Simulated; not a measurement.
All numbers below come from DFT PBE, scalar-relativistic, plane waves, PAW. Settings: cutoff 420 eV, Γ-centred meshes spaced at most about 0.3 Å⁻¹, and about 0.25 Å⁻¹ or finer for metals (2π included), Gaussian smearing. No spin polarisation.

Temperature and zero-point effects are left out.

Two forms of Li2Y2Sn were relaxed alike.

A.

```
Li Y Sn
1.0
     7.04155    0.00000    0.00000
     0.00000    7.04155    0.00000
     0.00000    0.00000    4.72415
Li Y Sn
4 4 2
Direct
  0.12831 0.62831 0.00000
  0.87169 0.37169 0.00000
  0.62831 0.87169 0.00000
  0.37169 0.12831 0.00000
  0.68384 0.18384 0.50000
  0.31616 0.81616 0.50000
  0.18384 0.31616 0.50000
  0.81616 0.68384 0.50000
  0.00000 0.00000 0.00000
  0.50000 0.50000 0.00000
```

B.

```
Li Y Sn
1.0
     4.85938    0.00000    0.00000
    -2.42969    4.20835    0.00000
     0.00000    0.00000    6.18622
Li Y Sn
2 2 1
Direct
  0.00000 0.00000 0.15030
  0.33333 0.66667 0.88281
  0.33333 0.66667 0.40248
  0.66667 0.33333 0.90519
  0.00000 0.00000 0.65922
```

Question: Which is lower in energy, and by how much?

Answer: A is lower, by 100 meV/atom. A has space group P4/mbm (No. 127), 23.4 Å³/atom and no gap on its mesh; B has space group P3m1 (No. 156), 25.3 Å³/atom and no gap. Counting all near atoms (those within 1.25 times the shortest distance at each site; a plus sign parts nearer from farther groups; a slash parts the counts of unlike sites), A has Li 5, Y 15, Sn 4 and B has Li 11, Y 8/3+6, Sn 11. The denser one is the lower, and pressure would at first widen the difference. In A, Li is surrounded by 1 Li at 2.56 Å, 2 Sn at 2.77 Å, 2 Y at 3.01 Å and 4 Y at 3.25 Å; Y has 2 Li at 3.01 Å, 4 Li at 3.25 Å, 4 Sn at 3.49 Å and 5 Y at 3.64–3.66 Å; Sn is surrounded by 4 Li at 2.77 Å and 8 Y at 3.49 Å. In B, around Li on its first site lie 2 Sn at 3.04–3.15 Å, 6 Y at 3.19–3.21 Å and 3 Li at 3.26 Å; around Y on its first site lie 1 Li at 2.97 Å, 4 Li at 3.21 Å, 3 Sn at 3.22 Å and 6 Y at 4.16–4.19 Å; Sn has 5 Li at 3.04–3.15 Å and 6 Y at 3.19–3.22 Å; 2 more sites not described. Both come from invented guesses.

Cells relaxed within their symmetry can be saddle points.
